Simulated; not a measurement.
## Be3B: rattling a relaxed structure

The calculation used DFT PBE, scalar-relativistic, plane waves, PAW. Cutoff 420 eV; k points 16×16×16 on the computed 4-atom cell (Γ-centred); Gaussian smearing, width 0.10 eV; no spin polarisation.

The cell below (4 atoms, Pm-3m (No. 221)) is relaxed within its symmetry. It is a trial structure, and others of Be3B can lie lower.

```
Be B
1.0
     3.06779    0.00000    0.00000
     0.00000    3.06779    0.00000
     0.00000    0.00000    3.06779
Be B
3 1
Cartesian
  0.0000 1.5339 1.5339
  1.5339 0.0000 1.5339
  1.5339 1.5339 0.0000
  0.0000 0.0000 0.0000
```

For the test a repeat of it with 8 atoms was strained at random by about 1.5 %, the atoms were moved at random (σ = 0.10 Å), and all was relaxed without symmetry on a coarse k mesh with 0.1 eV smearing.

For metals, differences of a few meV/atom aren't resolved.

Task: What happens?

Result: It returns to Pm-3m (No. 221), within 1 meV/atom of the start's energy. So it is a local minimum, stable against the distortions that fit this cell and this draw; softer or longer ones aren't excluded.

Cost: 3 runs of about 2.1 core-minutes in all, on Arm Neoverse V2 (shared hosts).